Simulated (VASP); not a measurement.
A run of VASP 6.6.1 is set up as follows.

File INCAR:

```
  PREC = Accurate
  ENCUT = 400
  EDIFF = 1E-7
  ISMEAR = 0
  SIGMA = 0.01
  LREAL = False
  LASPH = True
  NELM = 60
  ALGO = Fast
  ISIF = 2
  LWAVE = False
  LCHARG = False
  GGA = PE
  ISYM = 0
```

Contents of KPOINTS:

```
regular mesh
0
Gamma
  1 1 1
```

POSCAR

```
H6C3O                                   
1.0
   14.3281610006      0.0000000000      0.0000000000
    0.0000000000     14.8281610006      0.0000000000
    0.0000000000      0.0000000000     15.3281610006
  C               O               H             
     3     1     6
Selective dynamics
Direct
     0.5336038674999983    0.5511857035999981    0.4401811724999973   F   F   F
     0.4676026213551937    0.4900071941904225    0.4880645014827892   T   T   T
     0.4829730690500818    0.4641491386446549    0.5794881314940677   T   T   T
     0.5014658895330256    0.4007983867594122    0.5100090481204126   T   T   T
     0.6048964940522712    0.5439356887832869    0.4656414357616484   T   T   T
     0.5119077949370447    0.6219858321257169    0.4479270722851205   T   T   T
     0.5344360673199635    0.5359898319409320    0.3699452366633877   T   T   T
     0.3953063140358627    0.4897047024303381    0.4644024592933252   T   T   T
     0.4236278571968752    0.4474317000186566    0.6214301280971088   T   T   T
     0.5451672628265078    0.4894673575197621    0.6130864236982811   T   T   T
```

Potentials or basis: VASP PAW PBE potentials, release 64 (C, O, H).

Command:

```console
$ cat potpaw_PBE.64/C/POTCAR potpaw_PBE.64/O/POTCAR potpaw_PBE.64/H/POTCAR > POTCAR
$ mpirun -np 4 vasp_gam > vasp.out
```

Task: What does it give for the gap between the frontier levels?

Result: 5.63 eV.

Task: What does it give for the largest force?

Result: 0.037 eV/Å.

Forces in eV/Å, atoms in the order of the input:
```
C   -0.007  0.029 -0.022
C   -0.003  0.017 -0.019
C    0.016  0.007  0.015
O   -0.003 -0.001  0.000
H    0.007 -0.002  0.006
H   -0.003  0.011 -0.009
H    0.010 -0.025 -0.004
H   -0.007  0.002  0.008
H   -0.014 -0.026  0.009
H    0.004 -0.012  0.017
```

The PBE single point behind this (10 atoms in its input) needed 89 s on 4 MPI ranks of Intel Xeon Platinum 8488C (Sapphire Rapids). The host was shared with other jobs.
